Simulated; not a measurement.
Structure optimisation: tin, fcc

Computed with DFT, RPBE, plane waves (420 eV) with PAW, scalar-relativistic. The PAW files were generated under PBE, with cores re-solved for the functional.

k-point mesh 11×11×11, Fermi-Dirac smearing 0.1 eV, no spin polarisation. Cell and atoms relax.

Starting structure:

```yaml
crystal:
  lattice:
    - [0.00000, 2.41114, 2.41114]
    - [2.41114, 0.00000, 2.41114]
    - [2.41114, 2.41114, 0.00000]
  atoms:
    - { symbol: Sn, position: [0.00000, 0.00000, 0.00000] }
```

Question: What cell does the relaxation end in?

Answer: Fm-3m with a = 4.872 Å; 28.90 Å³ per atom against 28.03 at the start (3.1 %).

Question: How much energy does the relaxation gain?

Answer: 3.6 meV per atom.

Path of the relaxation (the plane waves are chosen anew near the end, which can shift the energy a little):

| step | E − E(final) (meV/atom) | V (Å³/atom) | P (GPa) | max force (eV/Å) |
| --- | --- | --- | --- | --- |
| 0 | 3.57 | 28.035 | 1.38 | 0.000 |
| 1 | 0.19 | 28.903 | -0.02 | 0.000 |
| 2 | 0.00 | 28.903 | -0.03 | 0.000 |

The RPBE relaxation behind this took 1.9 s of wall time on 2 threads of Intel Xeon Platinum 8488C (Sapphire Rapids). Launch command: `dft run input.yaml --threads 2 --pin off --max-ram 5120MiB --backend cpu --events-out ev --progress --plain --runs-dir out`. The host was shared with other jobs. The program was a development build.
